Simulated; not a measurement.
# k/2H: the band gap up the ladder of functionals

One table from this session's results is given with a row withheld; the runs are named, their logs left out.

Code: an electronic-structure code. PAW datasets, plane waves. These are computed values for a spin-unpolarised cell that may be hypothetical; none is a measurement.

**The structure to begin with**

The cell was relaxed beforehand with r2SCAN+rVV10.

Space group Pmm2 (No. 25), orthorhombic; conventional cell a = 3.304 Å, b = 13.105 Å, c = 5.724 Å, 20.65 Å³ an atom. Near Mo stand 6 Se at 2.53 Å; near Se stand 3 Mo at 2.53 Å; near Se stand 1 W at 2.52 Å and 2 Mo at 2.53 Å.

Coordinates:

```cif
data_structure
_symmetry_space_group_name_H-M 'P 1'
_symmetry_Int_Tables_number 1
_cell_length_a 3.3041
_cell_length_b 13.1047
_cell_length_c 5.7239
_cell_angle_alpha 90.000
_cell_angle_beta 90.000
_cell_angle_gamma 90.000
_cell_volume 247.84
loop_
_atom_site_label
_atom_site_type_symbol
_atom_site_fract_x
_atom_site_fract_y
_atom_site_fract_z
_atom_site_occupancy
Mo1 Mo 0.00000 0.50000 0.83333 1
Mo2 Mo 0.50000 0.00000 0.66776 1
Se1 Se 0.50000 0.62647 0.66666 1
Se2 Se 0.00000 0.12684 0.83354 1
Se3 Se 0.50000 0.37353 0.66666 1
Se4 Se 0.00000 0.87316 0.83354 1
Mo3 Mo 0.50000 0.50000 0.33334 1
W1 W 0.00000 0.00000 0.16549 1
Se5 Se 0.00000 0.62648 0.16663 1
Se6 Se 0.50000 0.12656 0.33320 1
Se7 Se 0.00000 0.37352 0.16663 1
Se8 Se 0.50000 0.87344 0.33320 1
```

Set-up of the first run:

Input file input.yaml:

```yaml
crystal:
  lattice:
    - [3.3040600435, 0.0, 0.0]
    - [0.0, 13.104738111, 0.0]
    - [0.0, 0.0, 5.7238961585]
  atoms:
    - { symbol: Mo, position: [0.0, 0.5, 0.8333292258] }
    - { symbol: Mo, position: [0.5, 0.0, 0.6677625017] }
    - { symbol: Se, position: [0.5, 0.6264736171, 0.666662629] }
    - { symbol: Se, position: [0.0, 0.1268366109, 0.833541558] }
    - { symbol: Se, position: [0.5, 0.3735263829, 0.666662629] }
    - { symbol: Se, position: [0.0, 0.8731633891, 0.833541558] }
    - { symbol: Mo, position: [0.5, 0.5, 0.3333413122] }
    - { symbol: W, position: [0.0, 0.0, 0.1654882529] }
    - { symbol: Se, position: [0.0, 0.6264821612, 0.1666338052] }
    - { symbol: Se, position: [0.5, 0.1265615853, 0.3332013464] }
    - { symbol: Se, position: [0.0, 0.3735178388, 0.1666338052] }
    - { symbol: Se, position: [0.5, 0.8734384147, 0.3332013464] }
kpoints:
  mp_grid: { grid: [8, 2, 4] }
  band_path:
    path:
      - [[0.0, 0.0, 0.0], [0.5, 0.0, 0.0], [0.5, 0.5, 0.0], [0.0, 0.5, 0.0], [0.0, 0.0, 0.0], [0.0, 0.0, 0.5], [0.5, 0.0, 0.5], [0.5, 0.5, 0.5], [0.0, 0.5, 0.5], [0.0, 0.0, 0.5]]
      - [[0.5, 0.0, 0.0], [0.5, 0.0, 0.5]]
      - [[0.0, 0.5, 0.0], [0.0, 0.5, 0.5]]
      - [[0.5, 0.5, 0.0], [0.5, 0.5, 0.5]]
    npoints: 10
hamiltonian:
  xc: pbe
scf:
  occupations: { method: fermi_dirac, width: 0.02 }
  n_extra_bands: 7
output:
  forces: true
  stress: true
  eigenvalues: true
  write_density: true
  write_potential: true
  elf: true
  volumetric_format: npy
```

Steps of the session up to this table: Band structure with PBE; r2SCAN at the same geometry; Single point with HSE06; PBE+SOC at the same geometry; PBE0.

One table of the session follows, with a row left open; its other results are not shown here.

| level | gap (eV) |
| --- | --- |
| PBE | 0.90 |
| r2SCAN | 1.02 |
| HSE06 | 1.40 |
| PBE+SOC | 0.88 |
| PBE0 | ? |

Estimate the missing values for PBE0.

The run gave: gap (eV): 2.05. In the column «gap (eV)» it is the highest.

Meshes: PBE 8×2×4, r2SCAN 8×2×4, HSE06 4×2×4, PBE+SOC 8×2×4, PBE0 4×2×4

What this shows: The gap runs from 0.88 eV (PBE+SOC) to 2.05 eV (PBE0). Against HSE06, PBE is short by 0.50 eV, at 65 % of it, and r2SCAN 73 %. PBE0 lies 0.65 eV above HSE06, which differs from it by screening the long-range exchange.

Caveats from the session: Warnings in the runs' records: stress exchange threshold loose, stress scf threshold loose.

Time and hardware: 5 timed runs behind this (inputs of 12 atoms) took 7.8 s to 2.4 min of wall time each (median 11 s), on one NVIDIA H100 GPU, with 2 threads of AMD EPYC 7R13 (Zen 3). Of these: PBE band structure, 7.8 s; r2SCAN single point, 11 s; HSE06 single point, 2.4 min; PBE0 single point, 2.4 min. The times give a sense of scale, and aren't a controlled comparison. The hosts were shared, so the times are rough. The program was a development build.
